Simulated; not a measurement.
A crystal relaxed with r2SCAN has space group P-4m2 (No. 115) and a = 3.632 Å, c = 10.281 Å.

| atom | site | x | y | z |
| --- | --- | --- | --- | --- |
| As | 1a | 0.0000 | 0.0000 | 0.0000 |
| B | 2g | 0.0000 | 0.5000 | 0.8881 |
| Xx | 2f | 0.5000 | 0.5000 | 0.7581 |
| B | 2g | 0.5000 | 0.0000 | 0.6291 |
| Xx | 1d | 0.0000 | 0.0000 | 0.5000 |

r2SCAN gives an indirect gap of 0.76 eV, from Γ to Γ–Z (0.69 of the way from Γ); the least direct gap is 0.77 eV at Γ. Least and direct gap differ so little that the kind isn't settled. With HSE06 the valence top lies at Γ and the conduction bottom at Γ–Z (0.69 of the way from Γ), 1.23 eV higher; the smallest vertical gap, at Γ, is 1.24 eV. Least and direct gap differ so little that the kind isn't settled. With PBE the valence top lies at Γ and the conduction bottom at Γ–Z (0.70 of the way from Γ), 0.66 eV higher; the smallest vertical gap, at Γ, is 0.67 eV. Least and direct gap differ so little that the kind isn't settled. Meshes: r2SCAN 8×8×4, HSE06 4×4×2, PBE 8×8×4. r2SCAN's ε∞ is 10.6 along x and y, 10.7 along z.

Task: Which element is Xx?
A. Bi
B. Ta
C. N
D. Sb

Result: D. Xx is Sb: an ordered 8-atom cell of B4Sb3As on the zincblende lattice (P-4m2). As has 4 B at 2.15 Å; B has 2 As at 2.15 Å and 2 Sb at 2.26 Å; Sb has 4 B at 2.25–2.26 Å; B has 4 Sb at 2.25 Å; Sb has 4 B at 2.25 Å.

Simulation only: spin-unpolarised, and no claim that this is the phase found in nature.

No spin-orbit coupling is included; it can move band edges with weight on the heavy atoms by tenths of an eV.

Where an edge lies off the special points, it is a point of the mesh or the k point where a search put PBE's edge or least direct gap, reused for the other functionals, whose own edges may lie a little apart; PBE's own value is read along its path and can be a few hundredths of an eV high.

The meshes of the hybrids are coarse, so their gaps aren't converged to the digits shown.

Run times: 7 timed runs behind this (inputs of 8 atoms) took 9.7 s to 1.9 min of wall time each (median 24 s), on 4 threads of Intel Xeon Platinum 8488C (Sapphire Rapids). For example: PBE relaxation, 9.7 s; PBE band structure, 9.9 s; r2SCAN single point, 10 s; r2SCAN relaxation, 24 s; HSE06 single point, 53 s. Launch command: `dft run input.yaml --threads 4 --pin off --max-ram 6451MiB --backend cpu --events-out ev --progress --plain --runs-dir out`. Each time covers all that its run computed. The hosts were shared, so the times are rough. The program was a development build.
